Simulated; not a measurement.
# Equation of state of palladium, hcp

All numbers below come from an electronic-structure code, DFT, r2SCAN, plane waves (500 eV) with PAW, scalar-relativistic. (PAW data from PBE, frozen cores regenerated.)

The cell is scaled uniformly from the relaxed one, with fractional coordinates and shape fixed. Energies are extrapolated to zero smearing, pressures are those at the given smearing. Magnetic state: spin not included.

```tsv
V (Å³/atom)	E − E₀ (meV/atom)	P (GPa)
13.224	155.6	32.64
13.825	61.5	18.82
14.426	13.2	8.14
15.028	0.0	-0.09
15.629	14.0	-6.43
16.230	48.7	-11.27
16.831	99.3	-14.94
```

(1) Fit a third-order Birch-Murnaghan equation.

Results:

(1) V₀ = 14.99 Å³/atom, B₀ = 182 GPa, B₀′ = 5.6.

Timing: 7 timed runs behind this (r2SCAN equation of state) took 11 to 17 s of wall time each (median 16 s), on one thread of Intel Xeon Platinum 8259CL (Skylake/Cascade Lake). Shared hosts; development build.
